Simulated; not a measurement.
**Band table of BiP (buckled honeycomb layer)**

```xyz
2
Lattice="3.8799 0.0000 0.0000 -1.9399 3.3601 0.0000 0.0000 0.0000 17.4754" Properties=species:S:1:pos:R:3 pbc="T T T"
P     0.0000    2.2400    8.0000
Bi    1.9399    1.1200    9.4754
```

The layer was relaxed from a prototype, whose stability wasn't tested.

Computed with an electronic-structure code; functional PBE, scalar-relativistic. Settings: a Γ-centred 12×12×1 k mesh, Fermi–Dirac smearing of 0.02 eV, no spin polarisation. Methods: LAPW: all electrons, basis error target 1 meV/atom.

Spin–orbit coupling is left out, which matters for the heavy atoms.

Path points, in fractions of the reciprocal vectors: Γ (0.000, 0.000, 0.000), M (0.500, 0.000, 0.000), K (0.333, 0.333, 0.000). Levels in eV from the valence-band top; bands 16 to 28, counted from the lowest band of the run. The gap is 1.46 eV.

```
# k(1/Å) point b16 b17 b18 b19 b20 b21 b22 b23 b24 b25 b26 b27 b28
0.000 Γ -22.20 -22.20 -22.12 -22.12 -22.12 -12.57 -6.93 -0.34 0.00 0.00 1.46 3.59 3.59
0.134 - -22.20 -22.20 -22.12 -22.12 -22.12 -12.51 -6.93 -0.57 -0.32 -0.11 1.89 3.41 3.69
0.267 - -22.20 -22.19 -22.12 -22.12 -22.12 -12.33 -6.96 -1.49 -0.39 -0.27 2.11 3.39 3.93
0.401 - -22.20 -22.18 -22.13 -22.12 -22.11 -12.04 -7.07 -2.30 -0.73 -0.26 1.79 3.68 4.15
0.534 - -22.21 -22.17 -22.14 -22.12 -22.10 -11.65 -7.34 -2.84 -1.05 -0.42 1.56 3.72 4.27
0.668 - -22.21 -22.16 -22.14 -22.12 -22.09 -11.18 -7.79 -3.05 -1.31 -0.77 1.60 3.47 4.30
0.801 - -22.22 -22.15 -22.15 -22.12 -22.09 -10.73 -8.28 -3.04 -1.47 -1.14 1.77 3.21 4.29
0.935 M -22.22 -22.15 -22.15 -22.12 -22.08 -10.51 -8.53 -2.99 -1.53 -1.30 1.86 3.09 4.28
1.012 - -22.22 -22.15 -22.15 -22.12 -22.08 -10.49 -8.54 -3.00 -1.62 -1.30 1.98 3.11 4.19
1.089 - -22.21 -22.15 -22.14 -22.12 -22.08 -10.43 -8.57 -3.03 -1.81 -1.29 2.24 3.17 3.99
1.166 - -22.21 -22.16 -22.14 -22.12 -22.09 -10.35 -8.61 -3.12 -1.98 -1.30 2.40 3.38 3.82
1.243 - -22.20 -22.16 -22.14 -22.12 -22.09 -10.23 -8.68 -3.27 -2.04 -1.33 2.33 3.65 3.85
1.321 - -22.20 -22.16 -22.14 -22.13 -22.09 -10.09 -8.78 -3.44 -1.99 -1.39 2.16 3.70 4.16
1.398 - -22.19 -22.17 -22.14 -22.13 -22.09 -9.96 -8.89 -3.57 -1.87 -1.51 2.03 3.75 4.36
1.475 K -22.19 -22.17 -22.13 -22.13 -22.09 -9.90 -8.94 -3.61 -1.73 -1.64 1.98 3.77 4.41
1.629 - -22.20 -22.16 -22.14 -22.13 -22.09 -10.19 -8.67 -3.43 -2.13 -1.24 2.15 3.58 4.37
1.783 - -22.20 -22.16 -22.14 -22.13 -22.09 -10.76 -8.12 -2.95 -2.52 -0.78 2.48 3.23 4.29
1.937 - -22.20 -22.17 -22.14 -22.12 -22.09 -11.36 -7.56 -2.70 -2.21 -0.42 2.45 3.36 4.13
2.092 - -22.20 -22.18 -22.13 -22.12 -22.10 -11.87 -7.16 -2.42 -1.40 -0.24 2.34 3.43 4.06
2.246 - -22.20 -22.19 -22.13 -22.12 -22.11 -12.25 -6.98 -1.70 -0.66 -0.24 2.35 3.23 3.99
2.400 - -22.20 -22.19 -22.12 -22.12 -22.12 -12.49 -6.94 -0.70 -0.31 -0.16 1.99 3.36 3.73
2.554 Γ -22.20 -22.20 -22.12 -22.12 -22.12 -12.57 -6.93 -0.34 0.00 0.00 1.46 3.59 3.59
```

The run behind this (2 atoms in its input) took 67 s on 2 threads of Intel Xeon at 2.5 GHz (Skylake/Cascade Lake), with a peak memory of 0.61 GiB. Command: `dft run input.yaml --threads 2 --pin off --max-ram 4096MiB --backend cpu --events-out ev --progress --plain --runs-dir out`. The host was shared with other jobs. The program was a development build.
